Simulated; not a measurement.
# Yb: a single-point run

Aim: a sound single-point run of Yb.

Method: Kohn-Sham DFT, with the functional, basis and potentials that each input names (as first typed).

**What is known from experiment.**

The values below are for the bulk metal and come from reference works; they serve as general checks rather than fine tests. The cubic lattice constant is 5.4848 Å at 297 K [1] and 5.481 Å at room temperature [2], a difference of 0.004 Å. Thermal expansion makes the room-temperature cell larger than a static one by roughly 0.03 Å, far more than that difference. The density is given as 6.972 g/cm³ [3], 6.977 g/cm³ [4] and 6.98 g/cm³ [5], in keeping with these cells.

The enthalpy of atomization at 298 K is 152.009 kJ/mol [7] or 152.1 kJ/mol [10]. The standard entropy at 298 K is 59.831 J/(mol K) [7], 59.9 J/(mol K) [8] or 14.31 cal/(mol K) [6]; in common units the three agree within 0.1 J/(mol K). The first carries the label alpha [7], a name now usually kept for the hexagonal low-temperature form, but the cubic form is the stable one at 298 K, so the value probably belongs to it. The heat capacity at constant pressure is 6.39 cal/(mol K) at 298.15 K [6]. The change from the β phase to the body-centred cubic γ phase, which takes place on heating to roughly 800 °C, absorbs 1.75 kJ/mol [8].

Two sublimation enthalpies need care. The value of 36.479 kcal/mol at 0 K [6] probably belongs to the hexagonal phase, which is stable at low temperature, although it lies within 1 kJ/mol of the atomization enthalpies above. The value of 155.6 kJ/mol [9] is about 3.5 kJ/mol higher than the atomization enthalpies above; the compilations differ here, and the choice between them stays open.

Sources

[1] a printed reference work, on crystal structure data of rare earth metals
[2] a printed reference work, on close-packed crystal structures of the elements
[3] a printed reference work, on nodularising agents and rare earths for cast iron
[4] a printed reference work, on physical and magnetic constants of rare-earth metals
[5] a printed reference work, on magnetic properties of rare earth metals
[6] a printed reference work, on thermochemical properties of inorganic compounds and elements
[7] a printed reference work, on thermochemical data of inorganic substances
[8] a printed reference work, on thermodynamic properties of rare-earth metals
[9] a printed reference work, on thermodynamic data of lanthanide elements and compounds
[10] a printed reference work, on atomization energies and heats of formation in teaching

The runs below aren't set against these values.

## Step 1: The structure to begin with

Symmetry: Fm-3m, No. 225, cubic system. Conventional cell: a = 5.486 Å, b = 5.486 Å, c = 5.486 Å, α = 90.00°, β = 90.00°, γ = 90.00°. Yb (site symmetry m-3m) is surrounded by 12 Yb at 3.88 Å.

As a file:

```cif
data_structure
_symmetry_space_group_name_H-M 'P 1'
_symmetry_Int_Tables_number 1
_cell_length_a 3.8793
_cell_length_b 3.8793
_cell_length_c 3.8793
_cell_angle_alpha 60.000
_cell_angle_beta 60.000
_cell_angle_gamma 60.000
_cell_volume 41.28
loop_
_atom_site_label
_atom_site_type_symbol
_atom_site_fract_x
_atom_site_fract_y
_atom_site_fract_z
_atom_site_occupancy
Yb1 Yb 0.00000 0.00000 0.00000 1
```

## Step 2: Input and run

Input file input.yaml:

```yaml
crystal:
  lattice:
    - [0.0, 2.7431, 2.7431]
    - [2.7431, 0.0, 2.7431]
    - [2.7431, 2.7431, 0.0]
  atoms:
    - { symbol: Yb, position: [0.0, 0.0, 0.0] }
kpoints:
  mp_grid: { grid: [12, 12, 12] }
  band_path:
    path:
      - [0.0, 0.0, 0.0]
      - [0.5, 0.0, 0.5]
      - [0.625, 0.25, 0.625]
      - [0.375, 0.375, 0.75]
      - [0.0, 0.0, 0.0]
      - [0.5, 0.5, 0.5]
      - [0.5, 0.25, 0.75]
      - [0.5, 0.0, 0.5]
    npoints: 5
scf:
  occupations: { method: fermi_dirac, width: 0.05 }
  max_iter: 50
hamiltonian:
  xc: pbe
  pseudopotentials:
    kind: all_electron
    lapw: { basis_error: 0.00025 }
    relativity: none
  hubbard: { sites: [{ species: Yb, l: f, u_eff: 40.0 }] }
output:
  forces: true
  stress: true
  eigenvalues: true
```

Launch:

```console
dft run input.yaml --threads 1 --pin off --max-ram 3072MiB --backend cpu --events-out ev --progress --plain --runs-dir out
```

**Question.** How will this run end, and is anything wrong with its input?

The run converged and reported no error. That alone doesn't make the input a sound one.

In the input, hamiltonian.hubbard.sites is [{species: Yb, l: f, u_eff: 40.0}]. A U of this value distorts the shell's occupations and the levels near the Fermi energy.

Run again and compare: delete hamiltonian.hubbard.sites.

Of two timed runs behind this, the shorter took 10 s of wall time and the longer 13 s, on one thread of Arm Neoverse V1. The hosts were shared, so the times are rough. The program was a development build.
